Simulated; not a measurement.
Level of theory: DFT PBE, scalar-relativistic, plane waves, PAW. Cutoff 420 eV, Γ-centred 8×8×8 mesh (5-atom cell), Gaussian smearing of 0.10 eV, no spin polarisation.

The zero of energy is the elements' standard structures at the same level (F₂ as a molecule); no fitted shifts are applied.

Problem. Suggest a trial structure for a tetragonal metal made of F, Pb and Y, with a formation energy near −1.78 eV/atom and about 20 Å³ per atom, in a cell of 5 atoms. Its symmetry should be P4/mmm (No. 123).

Solution. Y₂PbF₂, space group P4/mmm (No. 123). Y has 4 F at 2.58 Å, 4 Pb at 3.29 Å and 4 Y at 3.31 Å; around Pb lie 8 Y at 3.29 Å and 8 F at 3.53 Å; F has 1 F at 2.17 Å, 1 F at 2.44 Å, 4 Y at 2.58 Å and 4 Pb at 3.53 Å.

```
CELL_PARAMETERS angstrom
4.68418 0.00000 0.00000
0.00000 4.68418 0.00000
0.00000 0.00000 4.61362
ATOMIC_POSITIONS crystal
Y 0.50000 0.00000 0.50000
Y 0.00000 0.50000 0.50000
Pb 0.00000 0.00000 0.00000
F 0.50000 0.50000 0.73509
F 0.50000 0.50000 0.26491
```

- Volume per atom: 20.25 Å³
- Density: 6.94 g/cm³
- Formation energy: −1.78 eV/atom
- Gap on the 8×8×8 mesh of the 5-atom cell: 0 eV (a metal)

The cell was found from a structure generator's guess, not taken from experiment. The answer needn't be unique; the calculation gave this one.

Spin–orbit coupling, which can matter for Pb, is left out. A structure relaxed within its symmetry needn't be a true minimum.

Wall times with 5 atoms in the input, where recorded: PBE single point, 1.9 s; PBE cell relaxation (2 runs), 22 to 36 s each. They ran on one thread of Intel Xeon 6975P-C (Granite Rapids). Launch command: `dft run input.yaml --threads 1 --pin off --max-ram 2048MiB --backend cpu --events-out ev --progress --plain --runs-dir out`. This isn't a like-for-like benchmark. The hosts were shared, so the times are rough. The program was a development build.
